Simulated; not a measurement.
Trial structure of SnS2, not yet relaxed:

```cif
data_structure
_symmetry_space_group_name_H-M 'P3m1'
_symmetry_Int_Tables_number 156
_cell_length_a 4.0481
_cell_length_b 4.0481
_cell_length_c 6.4150
_cell_angle_alpha 90.000
_cell_angle_beta 90.000
_cell_angle_gamma 120.000
_cell_volume 91.04
loop_
_atom_site_label
_atom_site_type_symbol
_atom_site_symmetry_multiplicity
_atom_site_Wyckoff_symbol
_atom_site_fract_x
_atom_site_fract_y
_atom_site_fract_z
_atom_site_occupancy
Sn1 Sn 1 a 0.00000 0.00000 0.16643 1
S1 S 1 c 0.66667 0.33333 0.00000 1
S2 S 1 a 0.00000 0.00000 0.53702 1
```

Theory: DFT PBE+D3(BJ), scalar-relativistic, plane waves, PAW. Plane waves to 420 eV, a k mesh through Γ of 6×6×4 on the computed 3-atom cell and Gaussian smearing (0.10 eV); no spin polarisation.

The zero of energy is the elements' standard structures at the same level; no fitted shifts are applied. The references include grey tin.

Problem. Estimate its pressure, forces and energy as it stands.

Solution. The pressure is -2.3 GPa (the mean over three directions, positive in compression), the largest force is 1.94 eV/Å, and the energy is +0.13 eV/atom against the elements. The shortest distance is 2.38 Å.

Problem. How much does it gain on relaxing, and where does it end?

Solution. Relaxing gains under 0.1 eV/atom (the start's value is from the coarse mesh, so the gain is rough) in 10 ionic steps and ends at +0.03 eV/atom on the finer mesh. The symmetry stays P3m1 (No. 156). The volume per atom shrinks by 15.0 %, from 30.3 to 25.8 Å³. The shortest distance goes from 2.38 Å (Sn–S) to 2.24 Å (Sn–S). Conventional cell: a = 3.867 Å, c = 5.977 Å. Sn is surrounded by 1 S at 2.24 Å and 3 S at 2.59 Å; S on its first site has 3 Sn at 2.59 Å; S on its second site is surrounded by 1 Sn at 2.24 Å.

The last run used a 12×12×8 mesh (in the run's order of axes) for its 3-atom cell and Gaussian smearing of 0.10 eV. The relaxation can't lower the symmetry of the start. A structure relaxed within its symmetry needn't be a true minimum.

Wall time of the runs with 3 atoms in the input, where recorded: PBE+D3(BJ) single point, 3.8 s; PBE+D3(BJ) cell relaxation (2 runs), 26 to 85 s each. They ran on one thread of Intel Xeon at 2.7 GHz. Launch command: `dft run input.yaml --threads 1 --pin off --max-ram 2560MiB --backend cpu --events-out ev --progress --plain --runs-dir out`. Each time covers all that its run computed. The hosts were shared with other jobs. The program was a development build.
